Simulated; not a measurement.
The elements of this relaxed trial crystal are hidden behind letters.

```
lattice vectors (Å)
   0.0000    3.9835    3.9835
   3.9835    0.0000    3.9835
   3.9835    3.9835    0.0000
fractional positions
X 0.2500 0.2500 0.2500
X 0.7500 0.7500 0.7500
Z 0.5000 0.5000 0.5000
```

All numbers below come from DFT PBE, scalar-relativistic, plane waves, PAW. Plane waves to 420 eV, a 10×10×10 mesh through Γ for the 3-atom cell and 0.10 eV Gaussian smearing; no spin polarisation.

- Space group: Fm-3m (No. 225)
- Conventional cell: a = 7.967 Å
- Volume per atom: 42.14 Å³
- Density: 4.94 g/cm³
- Energy over the elements: −0.28 eV/atom
- Gap on the 10×10×10 mesh of the 3-atom cell: 0 eV (a metal)

Energies are uncorrected and count from the elements' standard states at the same level.

Problem. X is an s-block element of period 5 and Z is a d-block element of period 6. Which elements are they?

Solution. X = Sr, Z = Hg, so the formula is Sr2Hg, here in the fluorite type. Density times volume gives a mean mass of 4.94 × 42.14/1.6605 = 125.4 u per atom, and this set has 125.3 u. Among the elements that the hints allow, only these give it. Sr has 4 Hg at 3.45 Å and 6 Sr at 3.98 Å; Hg is surrounded by 8 Sr at 3.45 Å.

These runs have no spin–orbit coupling, which can matter for Hg. The cell is a metal run without spin; a magnetic state may lie lower. Symmetry constrained the relaxation, so the result can be a saddle point.

Wall-clock times with 3 atoms in the input, where recorded: PBE single point, 1.2 s; PBE cell relaxation (2 runs), 5 to 18 s each. They ran on one thread of Arm Neoverse V2. Launch command: `dft run input.yaml --threads 1 --pin off --max-ram 2048MiB --backend cpu --events-out ev --progress --plain --runs-dir out`. Each time covers all that its run computed. The hosts were shared, and the program was a development build.
